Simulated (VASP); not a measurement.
# Settings for MgO: relaxation of the cell

MgO, P1 (no. 1), 2 atoms in the cell. SCAN, relaxation of the cell; PAW potentials Mg, O (PBE set). VASP 6.6.1.

Wanted: cell lengths a, b, c within 0.2 %; volume within 0.4 %.

Cell lengths a, b, c: deviations are given in % of the longest one.

The series start from Relaxations run in a row: 2; Cutoff ENCUT (eV): 550; Force threshold EDIFFG (eV/Å): -0.01; Relaxation method: conjugate gradient, POTIM 0.5; Precision mode: Accurate. Each series keeps the choices made before it, and each single choice may use up half of a tolerance. Times cover all steps of a run.

## Relaxations run in a row

| Relaxations run in a row | Cell lengths a, b, c, largest deviation against the largest value | Volume (Å³/atom) |
|---|---|---|
| 1 | 0 % | 9.156 |
| 2 | 0 % | 9.156 |
| 3 (reference) | 0 % | 9.156 |

Chosen: 1, the loosest value from which every tighter one stays within half of the tolerance.

## Cutoff ENCUT (eV)

| Cutoff ENCUT (eV) | Cell lengths a, b, c, largest deviation against the largest value | Volume (Å³/atom) | Time (s) |
|---|---|---|---|
| 350 | 1.4 % | 8.792 | 196 |
| 400 | 0.48 % | 9.044 | 200 |
| 450 | 0.076 % | 9.149 | 196 |
| 500 | 0.013 % | 9.165 | 219 |
| 550 | 0.048 % | 9.156 | 201 |
| 600 | 0.069 % | 9.149 | 206 |
| 700 | 0.044 % | 9.156 | 442 |
| 800 (reference) | 0 % | 9.168 | 446 |

Chosen: 500.

## Force threshold EDIFFG (eV/Å)

| Force threshold EDIFFG (eV/Å) | Cell lengths a, b, c, largest deviation against the largest value | Volume (Å³/atom) | Time (s) |
|---|---|---|---|
| -0.05 | 0.27 % | 9.152 | 148 |
| -0.02 | 0.054 % | 9.175 | 159 |
| -0.01 | 0.0037 % | 9.165 | 219 |
| -0.005 | 0.0037 % | 9.165 | 185 |
| -0.002 (reference) | 0 % | 9.165 | 199 |

Chosen: -0.02.

## Relaxation method

| Relaxation method | Cell lengths a, b, c, largest deviation against the largest value | Volume (Å³/atom) | Time (s) |
|---|---|---|---|
| conjugate gradient, POTIM 0.5 | 0 % | 9.175 | 159 |
| conjugate gradient, POTIM 0.2 | 0.084 % | 9.166 | 192 |
| conjugate gradient, POTIM 1.0 | 0.12 % | 9.182 | 169 |
| quasi-Newton, POTIM 0.5 | 0.054 % | 9.165 | 129 |
| quasi-Newton, POTIM 0.5, at least 5 electronic steps | 0.054 % | 9.165 | 130 |
| velocity quench, POTIM 0.1 | 0.043 % | 9.168 | 277 |

Chosen: conjugate gradient, POTIM 0.5; no other choice that stays within half of the tolerance saves 30 % of the time.

## Precision mode

| Precision mode | Cell lengths a, b, c, largest deviation against the largest value | Volume (Å³/atom) | Time (s) |
|---|---|---|---|
| Accurate | 0 % | 9.175 | 159 |
| Normal | 0.01 % | 9.173 | 123 |
| High | 0.0061 % | 9.176 | 142 |

Chosen: Accurate.

## All choices together

| Input | Cell lengths a, b, c, largest deviation against the largest value | Volume (Å³/atom) | Time (s) |
|---|---|---|---|
| the program's own cutoff and thresholds (naive) | 0.89 % | 8.934 | 64 |
| chosen settings | 0.059 % | 9.175 | 159 |
| reference settings throughout | 0 % | 9.164 | 569 |

The tolerance is met.

Values of the reference run: Cell lengths a, b, c: 2.959, 2.959, 2.959 Å.

## The input

INCAR.step1:
```
  PREC = Accurate
  ENCUT = 500
  EDIFF = 1E-7
  ISMEAR = 0
  SIGMA = 0.05
  LREAL = F
  LASPH = T
  NELM = 100
  ALGO = Normal
  LWAVE = F
  LCHARG = F
  METAGGA = SCAN
  LMIXTAU = T
  IBRION = 2
  NSW = 80
  ISIF = 3
  EDIFFG = -0.02
  POTIM = 0.5
  ISYM = 0
  KPAR = 4
```

INCAR.step2, as INCAR.step1 but for:
```
- IBRION = 2
- NSW = 80
- ISIF = 3
- EDIFFG = -0.02
- POTIM = 0.5
+ NSW = 0
+ ISIF = 2
```

KPOINTS:
```
k-points
0
Gamma
  8 8 8
```

POSCAR.step1:
```
MgO
1.0
   -0.0088270000      2.1745400000      2.1606650000
    2.1443470000      0.0070040000      2.1448340000
    2.1408190000      2.1551810000      0.0105320000
Mg O
1 1
Direct
   -0.0076340000      0.0066760000      0.0069420000
    0.5076340000      0.4933240000      0.4930580000
```

POSCAR.step2:
```
MgO
1.0
    0.0001357907      2.0924858330      2.0926679730
    2.0948589818     -0.0000637951      2.0929166981
    2.0949114767      2.0927352295     -0.0001497166
Mg O
1 1
Direct
    0.9999712762      0.0000324454      0.0000188018
    0.5000287238      0.4999675546      0.4999811982
```

Commands (each step's output is kept before the next begins):
```
cat potpaw_PBE.64/Mg/POTCAR potpaw_PBE.64/O/POTCAR > POTCAR
cp INCAR.step1 INCAR
cp POSCAR.step1 POSCAR
mpirun -np 4 vasp_std > vasp.out
# POSCAR: the CONTCAR of the step before
cp INCAR.step2 INCAR
cp POSCAR.step2 POSCAR
mpirun -np 4 vasp_std > vasp.out
```

Limits: the start was distorted on purpose (volume up by 6 %, random strain, atoms moved at random), so the space group given is the start's and not the crystal's.

The chosen input took VASP 6.6.1 159 s on 4 cores (Intel Xeon Platinum 8559C (Emerald Rapids)), a shared host.

## An input that fails: cell relaxed at a low cutoff (with PREC = Low)

It runs to its end, but against the unchanged starting input it is off by 2.2 % in the cell lengths a, b, c, 6.3 % in the volume.

Changes against the starting input:
```
(all steps)
- PREC = Accurate
- ENCUT = 550
+ PREC = Low
+ ENCUT = 350
(POSCAR.step3)
-   -0.0001320850      2.0920850259      2.0921525155
-    2.0921286977      0.0001177917      2.0919517093
-    2.0920869954      2.0917902184      0.0001259728
+   -0.0004861486      2.0498660050      2.0489588627
+    2.0466288442      0.0011452694      2.0473555468
+    2.0457997324      2.0474137390      0.0019625901
-    0.0000110081      0.9999921300      0.9999889798
-    0.4999889919      0.5000078700      0.5000110202
+    0.0000035571      0.9999964342      0.9999890260
+    0.4999964429      0.5000035658      0.5000109740
```
